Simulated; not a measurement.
**What a trial cell of MgCd3Se4 relaxes into**

Theory: DFT PBE, scalar-relativistic, plane waves, PAW. Cutoff 420 eV, Gaussian smearing, Γ-centred meshes. Cell and atoms relax first on a coarse mesh, the cell is then made exact in the group found at 0.06 to 0.08 Å, and last on a converged mesh; the steps can't lower the symmetry of their start. No spin polarisation.

The guess for MgCd3Se4 was proposed by analogy with related compounds (P-4m2, No. 115). Its size is a guess.

Space group P-4m2 (No. 115). a = 4.260 Å, b = 4.260 Å, c = 12.060 Å, α = 90.00°, β = 90.00°, γ = 90.00°
```json
{"atom": "Mg", "site": "1a", "symmetry": "-4m2", "x": "0.0000", "y": "0.0000", "z": "0.0000"}
{"atom": "Cd", "site": "2f", "symmetry": "2mm.", "x": "0.5000", "y": "0.5000", "z": "0.2500"}
{"atom": "Cd", "site": "1d", "symmetry": "-4m2", "x": "0.0000", "y": "0.0000", "z": "0.5000"}
{"atom": "Se", "site": "2g", "symmetry": "2mm.", "x": "0.5000", "y": "0.0000", "z": "0.3750"}
{"atom": "Se", "site": "2g", "symmetry": "2mm.", "x": "0.0000", "y": "0.5000", "z": "0.1250"}
```

Formation energies are uncorrected and refer to the elements' standard structures at the same level.

Question: Where does the relaxation end?

Answer: The symmetry stays P-4m2 (No. 115). The volume per atom grows by 6.0 %, from 27.4 to 29.0 Å³. The shortest distance goes from 2.61 Å (Cd–Se and Mg–Se) to 2.60 Å (Mg–Se). Conventional cell: a = 4.354 Å, c = 12.241 Å. Mg has 4 Se at 2.60 Å; Cd on a site of symmetry 2mm has 4 Se at 2.68 Å; Cd on a site of symmetry -4m2 has 4 Se at 2.68 Å; around Se on its first site lie 4 Cd at 2.68 Å; Se on its second site has 2 Mg at 2.60 Å and 2 Cd at 2.68 Å.

```cif
data_structure
_symmetry_space_group_name_H-M 'P-4m2'
_symmetry_Int_Tables_number 115
_cell_length_a 4.3539
_cell_length_b 4.3539
_cell_length_c 12.2409
_cell_angle_alpha 90.000
_cell_angle_beta 90.000
_cell_angle_gamma 90.000
_cell_volume 232.04
loop_
_atom_site_label
_atom_site_type_symbol
_atom_site_symmetry_multiplicity
_atom_site_Wyckoff_symbol
_atom_site_fract_x
_atom_site_fract_y
_atom_site_fract_z
_atom_site_occupancy
Mg1 Mg 1 a 0.00000 0.00000 0.00000 1
Cd1 Cd 2 f 0.50000 0.50000 0.24489 1
Cd2 Cd 1 d 0.00000 0.00000 0.50000 1
Se1 Se 2 g 0.50000 0.00000 0.37247 1
Se2 Se 2 g 0.00000 0.50000 0.11682 1
```

Question: How does it come out in energy, and is it a metal?

Answer: The energy over the elements is −0.786 eV/atom. The gap on the 6×6×4 mesh of the 8-atom cell is 0.92 eV.

Whether it is stable depends on the other phases of the system, which aren't compared here.

The last run used Gaussian smearing of 0.02 eV. Kohn–Sham gaps at this level usually fall short of measured ones. The reference form of Se is held partly by dispersion forces, which this level lacks. Symmetry constrained the relaxation, so the result can be a saddle point.

Cost: of two of the runs behind this (PBE cell relaxation; inputs of 8 atoms), the shorter took 26 s of wall time and the longer 5.1 min, on one thread of Arm Neoverse V1. Launch command: `dft run input.yaml --threads 1 --pin off --max-ram 2560MiB --backend cpu --events-out ev --progress --plain --runs-dir out`. The hosts were shared, so the times are rough. The program was a development build.
